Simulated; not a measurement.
**La started on a Si site next to an O vacancy in α-quartz SiO2, 71 atoms, charge 0**

All numbers come from an electronic-structure code (PAW, plane waves, no spin–orbit coupling) at the single k point (¼, ¼, ¼) without its symmetry partners. The atoms were relaxed with PBEsol in a fixed cell; other functionals are single points on those atoms unless said otherwise. The valence top and gap of the host come from its small cell on a dense mesh, with the band extrema sought between the mesh points, lined up by the mean potential, PBEsol gap 5.72 eV, HSE06 gap 7.67 eV.

Cell: a = 9.902 Å, b = 9.902 Å, c = 10.886 Å, α = 90.00°, β = 90.00°, γ = 120.00°.

Nearest atoms after relaxation, from the placed atom (for vacancies from the middle of the vacant sites): O at 2.14 Å, O at 2.17 Å, O at 2.17 Å, Si at 3.10 Å, O at 3.23 Å, O at 3.23 Å, Si at 3.28 Å, O at 3.34 Å.

Chemical potentials μ are those of reference phases of the elements at zero temperature by the same functional (the usual solids, diamond for C, grey Sn, and the molecules H2, N2, O2, F2, Cl2, Br2 and S8).

```tsv
functional	E(defect) − E(host) − Σ nμ + q·E_VBM (eV)	monopole (eV)	alignment (eV)	formation energy at E_F = VBM (eV)	moment (μB)	wall time, shared host
PBEsol	5.93	0.00	0.00	5.93	1.0	80 s on NVIDIA H100 (relaxation)
HSE06	6.10	0.00	0.00	6.10	1.0	84 s on NVIDIA H100
```

HSE06 one-electron levels near the gap (the ten most localised at most), from the host's valence top:

```csv
level (eV),spin,filling,atoms sharing it,element of the atom with most weight
0.38,up,1.00,6.6,O
0.40,down,1.00,6.0,O
0.51,up,1.00,6.0,O
0.53,down,1.00,5.2,O
0.59,up,1.00,6.1,O
0.61,down,1.00,5.6,O
0.75,up,1.00,5.8,O
0.78,down,1.00,5.7,O
2.17,up,1.00,3.7,Si
5.36,down,0.00,3.5,Si
```

All elements are taken at their own reference at once; growth conditions shift these energies, within the limits that competing phases set.

One k point and a cell of this size can leave errors of several tenths of an eV in such numbers.
